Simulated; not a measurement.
An input:

```yaml
crystal:
  lattice:
    - [5.3352770062, 0.0, 0.0]
    - [0.0, 5.3352770062, 0.0]
    - [0.0, 0.0, 5.3352770062]
  atoms:
    - { symbol: Cs, position: [0.0, 0.0, 0.0] }
hamiltonian:
  xc: revpbe
  pseudopotentials:
    kind: paw
    paw:
      Cs: "pseudopotentials/Cs.paw"
basis:
  ecutwfc: 420
  fft_grid_basis: typed
kpoints:
  mp_grid: { grid: [7, 7, 7], shift: [0, 0, 0] }
magnetization:
  spin_polarized: false
scf:
  occupations: { method: fermi_dirac, width: 0.1 }
  lower_state_search: "off"
output:
  stress: true
```

Output

```
Engine: dft, x86_64-unknown-linux-gnu
Pseudopotentials: kind: paw
Pseudopotential: Cs, paw, valence charge 9, recommended cutoff 420 eV (normal) 
Functional definition: revPBE
  parameter kappa = 1.245
  parameter beta = 0.06672455060314922
  exchange = pbe_x(kappa = kappa, mu = beta*pi^2/3)
  correlation = pbe_c(beta = beta)
Crystal: 1 atoms, lattice volume = 151.870 Å³
Basis set: ecut = 420 eV, 2945 PW (Γ)
Bands: 9, of which v1, the nominal top of the filled ones, is band 5 counted from 1 (4 counted from 0)
Symmetry: 48 space group operations
Space group: Pm-3m (ITA 221), of the structure as read, at distance tolerance 5.3e-5 Å
k-points: 20 of 343
Non-local potential: Cs, projectors of the file, l = 0: 3, l = 1: 2, l = 2: 2, l = 3: 2
PAW form: soft (Blöchl's): semilocal exchange-correlation on the pseudo side does not see the compensation charge
PAW frozen core: Cs, regenerated for the run's functional, and the local potential with it (the file was generated under x = pbe(κ = 0.804, μ = 0.2195149727645171), c = pbe(β = 0.06672455060314922))
PAW one-centre angular grid: Cs, 194 points (default); XC on 64 Gauss nodes
Initial density: superposition of atomic densities (neutral atoms: chi_scale 0, normalization atom), corrected by the library's trained network
Initial wavefunctions: pseudopotential atomic-orbital guess
Functional: x = revpbe(κ = 1.245, μ = 0.2195149727645171), c = pbe(β = 0.06672455060314922)
SCF iter   1: F=—  HF=-5677.576382 eV  |F-HF|=—  |Δ(HF+E_count)|=         —  Δρ=6.95e-4  dr2=7.21e-4  ethr=1.77e-3  ⟨swp⟩=6.1  Hψ=1461  notcnv=0
SCF iter   2: F=—  HF=-5677.577649 eV  |F-HF|=—  |Δ(HF+E_count)|=   1.27e-3  Δρ=4.34e-4  dr2=3.58e-4  ethr=8.02e-6  ⟨swp⟩=2.2  Hψ=430  notcnv=0
SCF iter   3: F=—  HF=-5677.578445 eV  |F-HF|=—  |Δ(HF+E_count)|=   7.96e-4  Δρ=8.30e-5  dr2=4.22e-5  ethr=3.98e-6  ⟨swp⟩=2.0  Hψ=266  notcnv=0
SCF iter   4: F=—  HF=-5677.578475 eV  |F-HF|=—  |Δ(HF+E_count)|=   2.99e-5  Δρ=4.07e-5  dr2=1.18e-5  ethr=4.69e-7  ⟨swp⟩=1.8  Hψ=205  notcnv=0
SCF iter   5: F=—  HF=-5677.578478 eV  |F-HF|=—  |Δ(HF+E_count)|=   2.62e-6  Δρ=1.36e-5  dr2=1.21e-6  ethr=1.31e-7  ⟨swp⟩=1.8  Hψ=200  notcnv=0
SCF iter   6: F=-5677.578478 eV  HF=-5677.578478 eV  |F-HF|=1.37e-7  |Δ(HF+E_count)|=   3.94e-7  Δρ=6.08e-6  dr2=7.82e-8  ethr=1.11e-9  ⟨swp⟩=3.0  Hψ=669  notcnv=0
SCF 1 converged in 6 iterations: F = -5677.578478 eV  dr2 = 7.82e-8
SCF converged after 6 iterations
Free energy (F): -5677.578478 eV
Harris-Foulkes:  -5677.578478 eV  (|F-HF|=1.37e-7)
Internal energy: -5677.539055 eV  (E = F + TS)
E sigma→0 (E₀):  -5677.558767 eV
Entropy (-TS):   -0.039423 eV (-39.423 meV/atom)
Fermi energy:    1.315990 eV
--- Per-component energies (eV) ---
  E_band       = -102.967350
  E_kinetic    = 140.516272
  E_local      = -454.275343  (includes V_loc(G=0)·N_el)
  E_nonlocal   = 29.785345
  E_hartree    = 162.783171
  E_xc         = -173.072392
  E_vxc        = -124.206270  (∫ρ·V_xc dr)
  E_paw        = -5073.101434  (= ΣΔE_a)
  E_vpaw       = -20.355451  (= ΣTr[D̂ρ^β])
  E_aug_tail   = -0.000001  (compensation charges beyond the density's cutoff)
  E_ewald      = -310.137815
  E_core_change = -0.036857  (= ΣΔE_core)
  E_smearing   = -0.039423  (= −TS)
  E_closure    = 0.000000  (closes the sum)
  Σ components = -5677.578478   (vs F -5677.578478, Δ=0.00e0)
--- Stress (GPa, compression-positive) ---
       -0.077998       0.000000       0.000000
       -0.000000      -0.077998       0.000000
        0.000000       0.000000      -0.077998
  P = ⅓ Tr σ = -0.0780 GPa (-0.780 kbar)
```

The revPBE equation of state behind this took 1.1 s of wall time on 2 threads (processor not recorded). The program was a development build.
